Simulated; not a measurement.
Theory: DFT PBE, scalar-relativistic, plane waves, PAW. All cells share a 420 eV cutoff and Γ-centred k meshes spaced at most about 0.3 Å⁻¹ (2π included). No spin polarisation.

Temperature and zero-point effects are left out.

Two relaxed structures of HfSn3S8:

A. Space group P-3m1 (No. 164), trigonal, a = 3.690 Å, c = 27.274 Å. Hf has 6 S at 2.57 Å; around Sn on a site of symmetry -3m lie 6 S at 2.60 Å; Sn on a site of symmetry 3m is surrounded by 6 S at 2.60 Å; S on its first site is surrounded by 3 Sn at 2.60 Å; S on its second site is surrounded by 3 Sn at 2.60 Å; 2 more sites not described.

B. Space group P-3m1 (No. 164), trigonal, a = 7.398 Å, c = 6.817 Å. Around Hf lie 6 S at 2.58 Å; Sn is surrounded by 6 S at 2.59–2.60 Å; S on a site of symmetry m is surrounded by 1 Hf at 2.58 Å and 2 Sn at 2.60 Å; S on a site of symmetry 3m has 3 Sn at 2.59 Å.

**Question.** Which placement of the atoms is lower in energy, and by how much?

**Answer.** A is lower, by 47 meV/atom. The two share one framework of sites and differ in which element sits where. A has Hf and Sn ordered on cadmium iodide sites, space group P-3m1 (No. 164), 26.8 Å³/atom and a gap of 1.21 eV on its mesh; B has Hf and Sn ordered on cadmium iodide sites, space group P-3m1 (No. 164), 26.9 Å³/atom and a gap of 0.88 eV. Counting S atoms around Hf and Sn (those within 1.25 times the shortest such distance or 1.15 times the sum of covalent radii), A and B both have Hf 6, Sn 6. Both come from invented guesses. Shaken at random and relaxed again, B came back.

Weakly bound directions are ill-defined at this level, which has no dispersion term (P-3m1 at 26.8 Å³/atom, P-3m1 at 26.9 Å³/atom), and this can change margins and order among such cells. These runs have no spin–orbit coupling, which can matter for Hf. Kohn–Sham gaps at this level usually fall short of measured ones.
